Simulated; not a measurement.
## Structure search for SrPr2C2

Computed with DFT PBE, scalar-relativistic, plane waves, PAW, and for the lanthanide a 4f-in-core norm-conserving potential. Settings: cutoff 660 eV, Γ-centred meshes spaced at most about 0.3 Å⁻¹, and about 0.25 Å⁻¹ or finer for metals (2π included), Gaussian smearing. No spin polarisation.

Formation energies are uncorrected and refer to the elements' standard structures at the same level.

Temperature and zero-point effects are left out. The comparison covers the computed candidates alone. The reference form of C is held partly by dispersion forces, which this level lacks.

Invented guesses were relaxed alike, and ends that match in structure were merged. ΔE counts from the first row. Coordination counts C atoms around Pr and Sr (those within 1.25 times the shortest such distance or 1.15 times the sum of covalent radii, 1.27 where that leaves under three; a plus sign parts nearer from farther groups; a slash parts the counts of unlike sites). The ends were matched against large subsets of the Crystallography Open Database and the Materials Project, so a missing match doesn't prove that a structure is unreported.

```tsv
#	reached from	type and space group	atoms	Å³/atom	coordination	ΔE (meV/atom)	gap on mesh (eV)	in databases
1	La2ZnNi2 type (Immm)	Immm (No. 71)	5	25.1	Sr 4, Pr 4	0	0.00	no match
2	random cell	P-3m1 (No. 164)	5	25.0	Sr 2, Pr 3+3	74	0.00	no match
3	random cell	Amm2 (No. 38)	5	32.3	Sr 2, Pr 2/4	123	0.00	no match
```

The lowest: Space group Immm (No. 71), orthorhombic, a = 3.529 Å, b = 5.968 Å, c = 11.924 Å. Around Sr lie 4 C at 2.90 Å, 2 Sr at 3.53 Å and 4 Pr at 3.53 Å; Pr has 4 C at 2.67 Å, 2 Pr at 3.53 Å and 2 Sr at 3.53 Å; C has 1 C at 1.37 Å, 4 Pr at 2.67 Å and 2 Sr at 2.90 Å. Its energy over the elements is +0.10 eV/atom. It can't be a ground state, since the elements alone are lower. An observed structure of this formula, if there is one, may be missing.

```cif
data_structure
_symmetry_space_group_name_H-M 'Immm'
_symmetry_Int_Tables_number 71
_cell_length_a 3.5286
_cell_length_b 5.9680
_cell_length_c 11.9236
_cell_angle_alpha 90.000
_cell_angle_beta 90.000
_cell_angle_gamma 90.000
_cell_volume 251.10
loop_
_atom_site_label
_atom_site_type_symbol
_atom_site_symmetry_multiplicity
_atom_site_Wyckoff_symbol
_atom_site_fract_x
_atom_site_fract_y
_atom_site_fract_z
_atom_site_occupancy
Sr1 Sr 2 a 0.00000 0.00000 0.00000 1
Pr1 Pr 4 j 0.50000 0.00000 0.65833 1
C1 C 4 h 0.50000 0.61492 0.00000 1
```

The second: Space group P-3m1 (No. 164), trigonal, a = 4.515 Å, c = 7.078 Å. Around Sr lie 2 C at 2.85 Å and 6 Pr at 3.66 Å; around Pr lie 3 C at 2.62 Å, 3 C at 3.09 Å, 3 Pr at 3.24 Å and 3 Sr at 3.66 Å; around C lie 1 C at 1.37 Å, 3 Pr at 2.62 Å and 1 Sr at 2.85 Å. Counting C atoms around Pr and Sr, the first has Sr 4, Pr 4 and the second has Sr 2, Pr 3+3. The first and the second both hold C–C pairs. Cells relaxed within their symmetry can be saddle points. Some candidate types were left out of the draw beforehand, so a known form may be missing.

The lanthanide is trivalent by construction, without f bands, f moments or other valences. The reference runs of the other elements, and any phases without the lanthanide, used 420 eV, which shifts energies against them by under 10 meV/atom. The lanthanide's reference is the lowest of its hcp, dhcp and fcc cells.
